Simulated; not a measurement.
All numbers below come from DFT PBE, scalar-relativistic, plane waves, PAW. All cells share a 420 eV cutoff and Γ-centred k meshes spaced at most about 0.3 Å⁻¹ (about 0.25 or finer for metals, 2π included). No spin polarisation.

Each guess is relaxed in cell and atoms at zero pressure, on a coarse mesh first where it starts far from rest and then on a converged one. The steps can't lower the symmetry of the start, but it can rise. Energies are static (0 K, no zero-point motion).

Two unrelaxed guesses for Be₂CdS₂:

A.

```
Be Cd S
1.0
    -2.04477    2.04477    4.77553
     2.04477   -2.04477    4.77553
     2.04477    2.04477   -4.77553
Be Cd S
2 1 2
Direct
  0.25000 0.75000 0.50000
  0.75000 0.25000 0.50000
  0.00000 0.00000 0.00000
  0.63303 0.63303 0.00000
  0.36697 0.36697 0.00000
```

B.

```
Be Cd S
1.0
     3.80704   -1.67950    0.00000
     3.80704    1.67950    0.00000
    -1.41739    0.00000    6.03508
Be Cd S
2 1 2
Direct
  0.17201 0.17201 0.64662
  0.82799 0.82799 0.35338
  0.50000 0.50000 0.00000
  0.10546 0.10546 0.25683
  0.89454 0.89454 0.74317
```

Question: Do they relax into the same structure? If not, which is lower?

Answer: No. B ends lower, by 53 meV/atom. A: I4/mmm at 16.0 Å³/atom → I4/mmm at 23.0 Å³/atom; B: C2/m at 15.4 Å³/atom → C2/m at 21.2 Å³/atom. Counting S atoms around Be and Cd (those within 1.25 times the shortest such distance or 1.15 times the sum of covalent radii, 1.27 where that leaves under three; a plus sign parts nearer from farther groups; the shortest distance is added where it exceeds 1.18 times the sum of covalent radii), the end of A has Be 4, Cd 8 from 4.3 Å and the end of B has Be 4, Cd 4+2+2 from 4.1 Å. End of A. Conventional cell: a = 3.447 Å, c = 19.315 Å. Be has 4 S at 2.12 Å and 4 Be at 2.44 Å; Cd is surrounded by 4 Cd at 3.45 Å; around S lie 4 Be at 2.12 Å. End of B. Conventional cell: a = 5.976 Å, b = 3.450 Å, c = 10.352 Å, β = 97.3°. Around Be lie 4 S at 2.08–2.20 Å and 3 Be at 2.55 Å; Cd is surrounded by 6 Cd at 3.45 Å; around S lie 4 Be at 2.08–2.20 Å.

Ends held by symmetry can be saddle points. Neither end is the lowest form computed: that has space group P-3m1 (No. 164) and lies 0 meV/atom below the better end. No dispersion correction is applied, so the spacing and binding between layers, chains or molecules are poorly described (C2/m, I4/mmm), and this can change margins and order among such cells. Some candidate types were left out of the draw beforehand, so a known form may be missing.
